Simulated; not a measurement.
## BiSb: from a guess to a relaxed structure

Level of theory: DFT PBE+D3(BJ), scalar-relativistic, plane waves, PAW. Cutoff 420 eV, Gaussian smearing, Γ-centred meshes. Cell and atoms relax on a converged mesh. In metals the finer mesh still leaves noise of several meV/atom or more. The steps can't lower the symmetry of their start. No spin polarisation.

A trial structure of BiSb was built thus: sheets of the AgSb type stacked in turn (P-6m2, No. 187) (elements of the layers in order: BiSb (AgSb type), BiSb (AgSb type)). A sheet's type names the database crystal that the layer was cut from.

Space group P-6m2 (No. 187). a = 4.920 Å, b = 4.920 Å, c = 3.780 Å, α = 90.00°, β = 90.00°, γ = 120.00°
| atom | site | symmetry | x | y | z |
| --- | --- | --- | --- | --- | --- |
| Sb | 1a | -6m2 | 0.0000 | 0.0000 | 0.0000 |
| Bi | 1c | -6m2 | 0.3333 | 0.6667 | 0.0000 |

Energies over the elements count from the elements' standard structures at the same level, with no fitted energy shifts.

Q: Describe the relaxed structure.

A: The symmetry stays P-6m2 (No. 187). The volume per atom shrinks by 0.9 %, from 39.6 to 39.3 Å³. The shortest distance goes from 2.84 Å (Bi–Sb) to 3.05 Å (Bi–Sb). The ratio c/a of the conventional cell changes by a factor of 0.80. The energy falls by about 0.33 eV/atom (the start's value is from the coarse mesh). Conventional cell: a = 5.278 Å, c = 3.256 Å. Around Sb lie 3 Bi at 3.05 Å and 2 Sb at 3.26 Å; Bi is surrounded by 3 Sb at 3.05 Å and 2 Bi at 3.26 Å.

```
CELL_PARAMETERS angstrom
5.27751 0.00000 0.00000
-2.63875 4.57046 0.00000
0.00000 0.00000 3.25550
ATOMIC_POSITIONS crystal
Sb 0.00000 0.00000 0.00000
Bi 0.33333 0.66667 0.00000
```

Q: Give its energy and gap.

A: The formation energy is +0.24 eV/atom and the gap on the 12×12×18 mesh of the 2-atom cell is 0 eV (a metal).

The separate elements lie lower, so it is unstable against them.

The last run used Gaussian smearing of 0.10 eV. Spin–orbit coupling, which can matter for Bi and Sb, is left out. Symmetry constrained the relaxation, so the result can be a saddle point. In all, the 3 runs took 3.5 min on 1 thread of Intel(R) Xeon(R) Platinum 8488C (Sapphire Rapids), with other jobs on the host.
